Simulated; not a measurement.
## Notes on BiClO

```
CELL_PARAMETERS angstrom
3.69051 0.00000 0.00000
0.00000 3.69051 0.00000
0.00000 0.00000 8.45925
ATOMIC_POSITIONS crystal
Bi 0.25000 0.25000 0.13358
Bi 0.75000 0.75000 0.86642
O 0.25000 0.75000 0.00000
O 0.75000 0.25000 0.00000
Cl 0.25000 0.25000 0.66586
Cl 0.75000 0.75000 0.33414
```

Single point with PBE, no spin polarisation. Cutoff 420 eV, PAW datasets, 7×7×3 Γ-centred k mesh, fermi-dirac filling (width 0.1126 eV).

(1) Metal or insulator? Give the gap.

(2) What do density and ELF say about some of the short contacts?

(3) Which atom feels the largest force, and which way?

(4) Is it stable against the elements?

Origin: a known structure type with other elements, at an estimated volume, so it need not be a known compound. Caveats: no spin-orbit coupling, which can shift this gap by tenths of an eV; atoms or cell far from equilibrium.

## Answers

(1) The gap is 2.65 eV, indirect (the least direct gap found is 3.01 eV).

(2) Bi–O at 2.16 Å: least valence density 0.63 e/Å³ and ELF 0.24 there. Cl–Bi at 3.11 Å: least valence density 0.16 e/Å³ and ELF 0.17 there, a closed-shell (ionic or weak) contact. Cl–O at 3.38 Å: least valence density 0.08 e/Å³ and ELF 0.06 there, a closed-shell (ionic or weak) contact. These are pseudo-fields; inside the PAW spheres they differ from the all-electron ones.

(3) The largest is on Bi1 (and as large on other atoms): 5.74 eV/Å, components (0.00, 0.00, 5.74). It makes 121° with the line to a nearest neighbour, O3 at 2.16 Å.

(4) -0.99 eV an atom against the elements' usual phases (free molecules for gases, crystals otherwise, with no correction for O₂ or N₂), so it is bound against them; other compounds may still compete. Relaxing would lower it.

The run behind this (6 atoms in its input) took 85 s of wall time on one thread (processor not recorded). The program was a development build.
